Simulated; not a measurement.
Theory: DFT PBE, scalar-relativistic, plane waves, PAW. All cells share a 420 eV cutoff and Γ-centred k meshes spaced at most about 0.3 Å⁻¹ (2π included). No spin polarisation.

Temperature and zero-point effects are left out.

Two forms of Pd₃PtS₈ were relaxed alike.

A.

```cif
data_structure
_symmetry_space_group_name_H-M 'P-1'
_symmetry_Int_Tables_number 2
_cell_length_a 5.4861
_cell_length_b 5.5772
_cell_length_c 9.0396
_cell_angle_alpha 90.416
_cell_angle_beta 90.382
_cell_angle_gamma 90.034
_cell_volume 276.57
loop_
_atom_site_label
_atom_site_type_symbol
_atom_site_symmetry_multiplicity
_atom_site_Wyckoff_symbol
_atom_site_fract_x
_atom_site_fract_y
_atom_site_fract_z
_atom_site_occupancy
Pd1 Pd 1 g 0.00000 0.50000 0.50000 1
Pd2 Pd 1 e 0.50000 0.50000 0.00000 1
Pd3 Pd 1 a 0.00000 0.00000 0.00000 1
Pt1 Pt 1 f 0.50000 0.00000 0.50000 1
S1 S 2 i 0.60586 0.11220 0.06980 1
S2 S 2 i 0.10432 0.38781 0.93015 1
S3 S 2 i 0.39427 0.61300 0.42977 1
S4 S 2 i 0.89254 0.88903 0.56954 1
```

B.

```cif
data_structure
_symmetry_space_group_name_H-M 'P2/m'
_symmetry_Int_Tables_number 10
_cell_length_a 8.7562
_cell_length_b 3.5621
_cell_length_c 8.8852
_cell_angle_alpha 90.000
_cell_angle_beta 91.276
_cell_angle_gamma 90.000
_cell_volume 277.07
loop_
_atom_site_label
_atom_site_type_symbol
_atom_site_symmetry_multiplicity
_atom_site_Wyckoff_symbol
_atom_site_fract_x
_atom_site_fract_y
_atom_site_fract_z
_atom_site_occupancy
Pd1 Pd 1 a 0.00000 0.00000 0.00000 1
Pd2 Pd 2 n 0.24970 0.50000 0.24963 1
Pt1 Pt 1 g 0.50000 0.00000 0.50000 1
S1 S 2 n 0.81739 0.50000 0.01343 1
S2 S 2 m 0.06711 0.00000 0.26299 1
S3 S 2 n 0.31748 0.50000 0.51349 1
S4 S 2 m 0.56691 0.00000 0.76301 1
```

Question: Which is lower in energy, and by how much?

Answer: A is lower, by 68 meV/atom. A has space group P-1 (No. 2), 23.0 Å³/atom and a gap of 0.84 eV on its mesh; B has Pd and Pt ordered on cadmium iodide sites, space group P2/m (No. 10), 23.1 Å³/atom and a gap of 0.91 eV. Counting S atoms around Pd and Pt (those within 1.25 times the shortest such distance or 1.15 times the sum of covalent radii, 1.27 where that leaves under three), A has Pd 4, Pt 4 and B has Pd 6, Pt 6. A holds S–S pairs (shortest 2.11 Å); in B the shortest S–S distance is 3.21 Å. In A, around Pd on its first site lie 4 S at 2.33–2.35 Å; around Pt lie 4 S at 2.32 Å; around S on its first site lie 1 S at 2.11 Å and 2 Pd at 2.33–2.34 Å; 5 more sites not described. In B, Pd on a site of symmetry 2/m is surrounded by 6 S at 2.40 Å; around Pt lie 6 S at 2.40 Å; S on its first site is surrounded by 3 Pd at 2.40 Å; 4 more sites not described. Both come from invented guesses. Shaken at random and relaxed again, A came back. Shaken at random and relaxed again, B came back. Checks on A: no imaginary mode at Γ (other wave vectors untested). Checks on B: phonons real on a 1×2×1 q mesh, imaginary between its points (to 52i cm⁻¹, which can come from the interpolation).

No dispersion correction is applied, so the spacing and binding between layers, chains or molecules are poorly described (P-1, P2/m), and this can change margins and order among such cells. These runs have no spin–orbit coupling, which can matter for Pt. Kohn–Sham gaps at this level usually fall short of measured ones.
